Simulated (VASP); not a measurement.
# ZnCu2SnS4 under strain

Aim: follow the gap and pressure of ZnCu2SnS4 through compression, expansion and shear. All runs use PBE. The start is a cell from a database of measured crystal structures.

Program: VASP 6.6.1. Level of theory: PBE; plane waves and PAW (Zn, Cu, Sn_d, S). Results are calculated unless marked as measured.

### Step 1. Set-up

It takes space group I-4 (No. 82, tetragonal). The conventional cell has a = 5.434 Å, b = 5.434 Å, c = 10.850 Å, α = 90.00°, β = 90.00°, γ = 90.00°. Zn has 4 S at 2.33 Å nearest. Nearest to Cu lie 4 S at 2.33 Å. Cu has 4 S at 2.33 Å nearest. Nearest to Sn lie 4 S at 2.41 Å. S has 1 Zn at 2.33 Å and 2 Cu at 2.33 Å and 1 Sn at 2.41 Å nearest. Farther neighbours and most contacts between anions are not listed.

As a file:

```xyz
8
Lattice="-2.7171 2.7171 5.4248 2.7171 -2.7171 5.4248 2.7171 2.7171 -5.4248" Properties=species:S:1:pos:R:3 pbc="T T T"
Zn    2.7171    0.0000    2.7124
Cu    0.0000    0.0000    0.0000
Cu    0.0000    2.7171    2.7124
Sn    0.0000    0.0000    5.4248
S     4.1093    1.3227    1.3910
S     1.3227    1.3249   -1.3910
S    -1.3922    1.3944    6.8158
S     1.3944    1.3922    4.0338
```

### Step 2. Reference run

A single point writes out density, ELF and potential. PBE, the usual starting point, adds the gradient of the density.

The input, INCAR:

```
SYSTEM = ZnCu2SnS4
PREC = Accurate
ENCUT = 400
EDIFF = 1E-06
NELM = 100
ISMEAR = -1
SIGMA = 0.05
LREAL = .FALSE.
ALGO = Normal
GGA = PE
NBANDS = 44
LASPH = .TRUE.
LORBIT = 11
LWAVE = .FALSE.
LCHARG = .TRUE.
ISIF = 2
LELF = .TRUE.
LVHAR = .TRUE.
```

The input, POSCAR:

```
ZnCu2SnS4
1.0
   -2.7171000000      2.7171000000      5.4248000000
    2.7171000000     -2.7171000000      5.4248000000
    2.7171000000      2.7171000000     -5.4248000000
Zn Cu Sn S
1 2 1 4
Direct
    0.2500000000      0.7500000000      0.5000000000
    0.0000000000      0.0000000000      0.0000000000
    0.7500000000      0.2500000000      0.5000000000
    0.5000000000      0.5000000000      0.0000000000
    0.3716100000      0.8844100000      0.9996000000
    0.1155900000      0.1151900000      0.4872000000
    0.8848100000      0.3720100000      0.0004000000
    0.6279900000      0.6283900000      0.5128000000
```

The input, KPOINTS:

```
Automatic mesh
0
Gamma
6 6 6
0 0 0
```

PAW data sets: Zn, Cu, Sn_d and S (PBE family, release 64).

Started as:

```
$ mpirun -np 8 vasp_std
```

What it wrote:

```text
[banner, memory and clock lines left out]
running    8 mpi-ranks, on    1 nodes
 distrk:  each k-point on    8 cores,    1 groups
 distr:  one band on    1 cores,    8 groups

 POSCAR found type information on POSCAR ZnCuSnS
 POSCAR found :  4 types and       8 ions
|                                                                             |
|           W    W    AA    RRRRR   N    N  II  N    N   GGGG   !!!           |
|           W    W   A  A   R    R  NN   N  II  NN   N  G    G  !!!           |
|           W    W  A    A  R    R  N N  N  II  N N  N  G       !!!           |
|           W WW W  AAAAAA  RRRRR   N  N N  II  N  N N  G  GGG   !            |
|           WW  WW  A    A  R   R   N   NN  II  N   NN  G    G                |
|           W    W  A    A  R    R  N    N  II  N    N   GGGG   !!!           |
|                                                                             |
|     For optimal performance we recommend to set                             |
|       NCORE = 2 up to number-of-cores-per-socket                            |
|     NCORE specifies how many cores store one orbital (NPAR=cpu/NCORE).      |
|     This setting can greatly improve the performance of VASP for DFT.       |
|     The default, NCORE=1 might be grossly inefficient on modern             |
|     multi-core architectures or massively parallel machines. Do your        |
|     Unfortunately you need to use the default for GW and RPA                |
|     calculations (for HF NCORE is supported but not extensively tested      |
|     yet).                                                                   |
|                                                                             |

 LDA part: xc-table for (Slater+PW92), standard interpolation
|                                                                             |
|           W    W    AA    RRRRR   N    N  II  N    N   GGGG   !!!           |
|           W    W   A  A   R    R  NN   N  II  NN   N  G    G  !!!           |
|           W    W  A    A  R    R  N N  N  II  N N  N  G       !!!           |
|           W WW W  AAAAAA  RRRRR   N  N N  II  N  N N  G  GGG   !            |
|           WW  WW  A    A  R   R   N   NN  II  N   NN  G    G                |
|           W    W  A    A  R    R  N    N  II  N    N   GGGG   !!!           |
|                                                                             |
|     The number of bands has been changed from the values supplied in        |
|     The orbitals not found in the WAVECAR file will be initialized with     |
|     random numbers, which is usually adequate. For correlated               |
|     calculations, however, you should redo the groundstate calculation.     |
|     I found NBANDS = 44. Now, NBANDS = 48.                                  |
|                                                                             |

 POSCAR, INCAR and KPOINTS ok, starting setup
 FFT: planning ... GRIDC
 FFT: planning ... GRID_SOFT
 FFT: planning ... GRID
 WAVECAR not read
 entering main loop
       N       E                     dE             d eps       ncg     rms          rms(c)
DAV:   1     0.667171748345E+03    0.66717E+03   -0.27023E+04  3512   0.160E+03
DAV:   2     0.780646109850E+02   -0.58911E+03   -0.56196E+03  3480   0.448E+02
DAV:   3    -0.271908522484E+02   -0.10526E+03   -0.10255E+03  4208   0.183E+02
DAV:   4    -0.344939617536E+02   -0.73031E+01   -0.72319E+01  4440   0.498E+01
DAV:   5    -0.348800829729E+02   -0.38612E+00   -0.38581E+00  5200   0.121E+01    0.170E+01
DAV:   6    -0.342674175393E+02    0.61267E+00   -0.29304E+01  5376   0.846E+01    0.124E+01
DAV:   7    -0.324163951391E+02    0.18510E+01   -0.93753E+00  4896   0.724E+01    0.816E+00
DAV:   8    -0.326142616945E+02   -0.19787E+00   -0.27438E+00  5424   0.165E+01    0.363E+00
DAV:   9    -0.325198375494E+02    0.94424E-01   -0.91429E-01  4864   0.164E+01    0.771E-01
DAV:  10    -0.325141412803E+02    0.56963E-02   -0.70884E-02  5248   0.485E+00    0.246E-01
DAV:  11    -0.325151082407E+02   -0.96696E-03   -0.11586E-02  5544   0.152E+00    0.213E-01
DAV:  12    -0.325154394294E+02   -0.33119E-03   -0.13841E-03  5504   0.784E-01    0.736E-02
DAV:  13    -0.325155946598E+02   -0.15523E-03   -0.43254E-04  4496   0.208E-01    0.461E-02
DAV:  14    -0.325155868647E+02    0.77950E-05   -0.20869E-04  5264   0.274E-01    0.217E-02
DAV:  15    -0.325155904217E+02   -0.35570E-05   -0.53898E-05  5208   0.123E-01    0.657E-03
DAV:  16    -0.325155924554E+02   -0.20337E-05   -0.69533E-06  4376   0.234E-02    0.281E-03
DAV:  17    -0.325155926376E+02   -0.18216E-06   -0.10185E-06  2848   0.168E-02
   1 F= -.32515593E+02 E0= -.32515429E+02  d E =-.326294E-03
```

Elapsed: 42 s, on 8 MPI ranks of Intel Xeon Platinum 8488C (Sapphire Rapids), shared host; peak memory 1.6 GiB; 5.2 min of CPU time.

Lines that name or quote the potential files are left out of all logs, and their timing lines are given in words.

From OUTCAR (step 2):

```text
ion  position               nearest neighbor table
   1  0.250  0.750  0.500-   8 2.33   7 2.33   6 2.33   5 2.33
   2  0.000  0.000  0.000-   5 2.33   8 2.33   7 2.33   6 2.33
   3  0.750  0.250  0.500-   7 2.33   6 2.33   5 2.33   8 2.33
   4  0.500  0.500  0.000-   8 2.41   7 2.41   6 2.41   5 2.41
   5  0.372  0.884  1.000-   1 2.33   2 2.33   3 2.33   4 2.41
   6  0.116  0.115  0.487-   1 2.33   2 2.33   3 2.33   4 2.41
   7  0.885  0.372  0.000-   1 2.33   2 2.33   3 2.33   4 2.41
   8  0.628  0.628  0.513-   1 2.33   2 2.33   3 2.33   4 2.41

  LATTYP: Found a body centered tetragonal cell.
 ALAT       =     5.4342000000
 C/A-ratio  =     1.9965404291

 Subroutine GETGRP returns: Found  4 space group operations
 (whereof  4 operations were pure point group operations)

The static configuration has the point symmetry S_4 .

 Found     36 irreducible k-points:

   k-points           NKPTS =     36   k-points in BZ     NKDIM =     36   number of bands    NBANDS=     48

   dimension x,y,z NGX =    48 NGY =   48 NGZ =   48
   dimension x,y,z NGXF=    96 NGYF=   96 NGZF=   96

   ENCUT  =  400.0 eV  29.40 Ry    5.42 a.u.  10.84 10.84 10.84*2*pi/ulx,y,z

   NELECT =      72.0000    total number of electrons

 k-points in reciprocal lattice and weights: Automatic mesh
   0.00000000  0.00000000  0.00000000       0.005
   0.16666667  0.00000000  0.00000000       0.037
   0.33333333 -0.00000000  0.00000000       0.037
   0.50000000 -0.00000000  0.00000000       0.019
   0.16666667  0.16666667  0.00000000       0.037
   0.33333333  0.16666667  0.00000000       0.037
  -0.33333333 -0.16666667  0.50000000       0.037
   0.50000000  0.16666667  0.00000000       0.037
   0.50000000 -0.16666667 -0.33333333       0.037
[...]
-0.33333333 -0.33333333  0.33333333       0.009
   0.50000000  0.50000000  0.50000000       0.005

 average (electrostatic) potential at core
       1 -34.5927       2 -65.4781       3 -65.4493       4-102.9528       5 -87.1376
       6 -87.1376       7 -87.1376       8 -87.1376

 E-fermi :   5.0564

 k-point     1 :       0.0000    0.0000    0.0000
  band No.  band energies     occupation
    ...
     32       3.3601      2.00000
     33       3.5112      2.00000
     34       4.7869      1.99091
     35       4.7869      1.99091
     36       4.8679      1.95489
     37       5.1867      0.13758
     38       6.9162      0.00000
     39       7.7819      0.00000
     40       8.6822      0.00000
     41       8.6823      0.00000
    ...

 k-point     2 :       0.1667    0.0000    0.0000
  band No.  band energies     occupation
    ...
     32       3.4774      2.00000
     33       3.5774      2.00000
     34       4.2316      2.00000
     35       4.5812      1.99985
     36       4.7611      1.99457
     37       5.8780      0.00000
     38       7.3217      0.00000
     39       7.9799      0.00000
     40       8.4400      0.00000
     41       8.5355      0.00000
    ...

 k-point     3 :       0.3333   -0.0000    0.0000
  band No.  band energies     occupation
    ...
     32       3.5539      2.00000
     33       3.6663      2.00000
     34       3.9409      2.00000
     35       4.1530      2.00000
     36       4.5496      1.99992
     37       6.4472      0.00000
     38       7.8907      0.00000
     39       8.2022      0.00000
     40       8.3408      0.00000
     41       8.8641      0.00000
    ...

  Total        1.9822132      1.9822132      1.8752254      0.0000001      0.0000000      0.0000000
  in kB       19.8246708     19.8246708     18.7546557      0.0000007      0.0000000      0.0000000
  external PRESSURE =      19.4679991 kB  Pullay stress =       0.0000000 kB

  energy-cutoff  :      400.00
  volume of cell :      160.20
      direct lattice vectors                 reciprocal lattice vectors
    -2.717100000  2.717100000  5.424800000     0.000000000  0.184019727  0.092169297
     2.717100000 -2.717100000  5.424800000     0.184019727  0.000000000  0.092169297
     2.717100000  2.717100000 -5.424800000     0.184019727  0.184019727  0.000000000

 POSITION                                       TOTAL-FORCE (eV/Angst)
 -----------------------------------------------------------------------------------
      2.71710      0.00000      2.71240        -0.000000      0.000000     -0.000000
      0.00000      0.00000      0.00000        -0.000000      0.000000     -0.000000
      0.00000      2.71710      2.71240        -0.000000      0.000000      0.000000
      0.00000      0.00000      5.42480        -0.000000      0.000000     -0.000000
      4.10934      1.32268      1.39103         0.531472     -0.141321      0.184919
      1.32268      1.32486     -1.39103        -0.141321     -0.531472     -0.184919
     -1.39224      1.39442      6.81583        -0.531472      0.141321      0.184919
      1.39442      1.39224      4.03377         0.141321      0.531472     -0.184919
 -----------------------------------------------------------------------------------
    total drift:                                0.000020      0.000019      0.000023

  FREE ENERGIE OF THE ION-ELECTRON SYSTEM (eV)
  ---------------------------------------------------
  free  energy   TOTEN  =       -32.5155926376 eV

  energy  without entropy=      -32.5152663434  energy(sigma->0) =      -32.51542949

 total charge
# of ion       s       p       d       tot
------------------------------------------
    1        0.531   0.482   9.799  10.812
    2        0.354   0.344   9.269   9.966
    3        0.353   0.343   9.270   9.966
    4        1.100   1.131  10.116  12.347
    5        1.327   2.389   0.000   3.716
    6        1.327   2.389   0.000   3.716
    7        1.327   2.389   0.000   3.716
    8        1.327   2.389   0.000   3.716
--------------------------------------------------
tot          7.647  11.855  38.454  57.956

[... 3 further parts left out ...]
```

The gap is read on the k-mesh alone, so it is an upper bound where the band edges lie off the mesh.

This step gave:

| Item | Value |
| --- | --- |
| SCF cycles | 17 |
| electrons | 72 |
| bands | 48 |
| irreducible k-points | 36 |
| symmetry operations | 4 |
| free energy (TOTEN) | -32.52 eV |
| energy at zero smearing | -32.52 eV |
| Fermi energy | 5.056 eV |
| pressure | 1.947 GPa |
| metallic | no |
| valence top at k | 0, 0, 0 |
| conduction bottom at k | 0, 0, 0 |
| least direct gap at k | 0, 0, 0 |
| gap on the k-mesh | 0.3188 eV |
| least direct gap on the k-mesh | 0.3188 eV |

Force by atom:

```csv
atom,x (eV/Å),y (eV/Å),z (eV/Å),size
Zn1,0.000,0.000,0.000,0.000
Cu2,0.000,0.000,0.000,0.000
Cu3,0.000,0.000,0.000,0.000
Sn4,0.000,0.000,0.000,0.000
S5,0.531,-0.141,0.185,0.580
S6,-0.141,-0.531,-0.185,0.580
S7,-0.531,0.141,0.185,0.580
S8,0.141,0.531,-0.185,0.580
```

Electrostatic potential energy in the ac plane of the conventional cell at fractional y = 0.000, with atoms of Zn and Cu and Sn within 0.2 Å of it. With pseudopotentials it is smooth inside the atoms' cores, unlike the true potential.

Values in eV, 24 rows by 15 columns, each cell a mean:
```
-45 -34 -12   1   3   4   4   4   4   4   3   2  -4 -24 -41
-20 -12  -1   2   3   3   4   4   4   4   3   2   1  -6 -17
  0   1   2   2   2   3   3   3   3   3   3   2   2   1   1
  3   3   3   2   2   1  -1  -4  -3   0   2   2   2   3   3
  4   4   3   3   1  -5 -22 -31 -28 -13   0   2   3   3   4
  4   4   4   3   0 -16 -38 -49 -45 -28  -5   2   3   4   4
  4   4   4   3   1 -13 -34 -44 -41 -24  -3   2   3   4   4
  3   3   3   3   2  -2 -12 -20 -17  -6   1   2   3   3   3
  0   0   1   2   2   2   1   1   1   2   2   2   2   1   0
-16  -9  -3   0   2   3   3   3   3   3   2   1  -1  -6 -14
-49 -43 -18  -3   1   3   4   4   4   3   2  -1  -8 -33 -48
-51 -51 -36  -6   0   3   4   4   4   3   2  -2 -19 -49 -51
-51 -51 -31  -5   0   3   4   4   4   3   2  -2 -15 -46 -51
-41 -30 -10  -2   1   3   3   4   3   3   2   0  -4 -20 -38
 -6  -3  -1   1   2   2   2   2   2   2   2   1   0  -2  -5
  1   2   2   2   1   0  -3  -5  -4  -1   1   2   2   2   1
  3   3   3   2   0  -6 -10 -10 -11  -9  -2   2   3   3   3
  4   4   3   2  -1 -10  -9  -7  -8 -11  -5   1   3   4   4
  4   4   3   2  -1  -9 -10  -8  -9 -11  -4   1   3   3   4
  4   3   3   2   0  -3  -9 -10 -10  -6  -1   1   2   3   4
  3   3   2   2   2   1   0  -1  -1   1   1   2   2   2   3
 -4  -1   1   2   2   3   3   3   3   3   3   2   1   0  -3
-31 -21  -5   1   3   3   4   4   4   4   3   2   0 -13 -28
-49 -38 -15   1   3   4   4   4   4   4   4   2  -5 -28 -45
```
Columns run along a (5.4 Å; values clipped at the 3rd and 97th percentile), rows up along c (10.8 Å), edges of the conventional cell, whose origin can differ from the input's. Atoms in or near the plane, at fractional coordinates: Zn at (0.50, 0.25), Cu at (0.00, 0.00), Cu at (0.50, 0.75), Sn at (0.00, 0.50).

Valence density in the ac plane of the conventional cell at fractional y = 0.000, with atoms of Zn and Cu and Sn within 0.2 Å of it. It is the smooth field of the valence electrons, not physical close to the nuclei.

Ten steps, logarithmic in the rise over the least value, from '0' (0 e/Å³) to '9' (15 e/Å³), each cell a mean:
```
973100000001258
432110000001124
111111000111111
001111122111100
000112566311000
000013799621000
000013798521000
000112344211000
111111111111111
221110000011122
753110000001246
974200000001368
874100000001268
542110000001235
111111000111111
001111122111100
000012576311000
000013899621000
000013798521000
000112354211000
001111111111110
211111000011112
652100000001136
973100000001269
```
Columns run along a (5.4 Å), rows up along c (10.8 Å), edges of the conventional cell, whose origin can differ from the input's. Atoms in or near the plane, at fractional coordinates: Zn at (0.50, 0.25), Cu at (0.00, 0.00), Cu at (0.50, 0.75), Sn at (0.00, 0.50).

ELF in the ac plane of the conventional cell at fractional y = 0.000, with atoms of Zn and Cu and Sn within 0.2 Å of it. It is the smooth field of the valence electrons, not physical close to the nuclei.

Ten even steps from '_' (0.01) to '@' (0.51), each cell a mean:
```
__..----::..________::----::__
::--==++++==..__..::++++==--::
::--**%%%%**--::::==##@@##==--
..--++%%##++------==**%%##==::
__..::====--::..::----====::__
____..::----______::--::..____
____..::----..____::----::..__
..::==**++----::::--==**++--..
--==**%%%%++--::--==##%%##++--
******####++::..::==**####****
==****++==::..____..--++****==
::::**++--..________..==**==..
::--**++--..______..::==**++::
++**####**==..__..--++##**##**
++++##%%%%**--::::++%%@@%%**++
::--++%%%%**------==##%%##==::
__..--==++==::..::--==++==::__
____..::----..____::--::..____
____..::----..____::----::____
__..==****==--::--==++**++::..
::--**@@@@**--::--++%%@@%%++::
----++%%%%**--..::==%%%%**==--
..::--==++--..____::====----..
____--::::..________..::--::__
```
Columns run along a (5.4 Å), rows up along c (10.8 Å), edges of the conventional cell, whose origin can differ from the input's. Atoms in or near the plane, at fractional coordinates: Zn at (0.50, 0.25), Cu at (0.00, 0.00), Cu at (0.50, 0.75), Sn at (0.00, 0.50).

The pressure is 1.95 GPa and the largest force 0.580 eV/Å, so the cell is not at a minimum at these settings.

[end of part 1 of 6]

[Lines on the potential files, build, host, timing and source positions are cut from VASP's logs without a mark.]

[Logs are printed without paths, hosts, clocks, repeated set-up lines and the standing remarks that a program may print on its own settings, such as how far it seeks lower states.]

[Hosts, paths, dates, database ids (printed as entryN), source tags and the programs' standing remarks are cut or masked in the printed files.]

[A measured line is paired with the nearest computed mode of its activity, which favours agreement.]

[In band tables of VASP the shares of atoms and orbitals are scaled to a sum of 1 inside the atoms' spheres.]
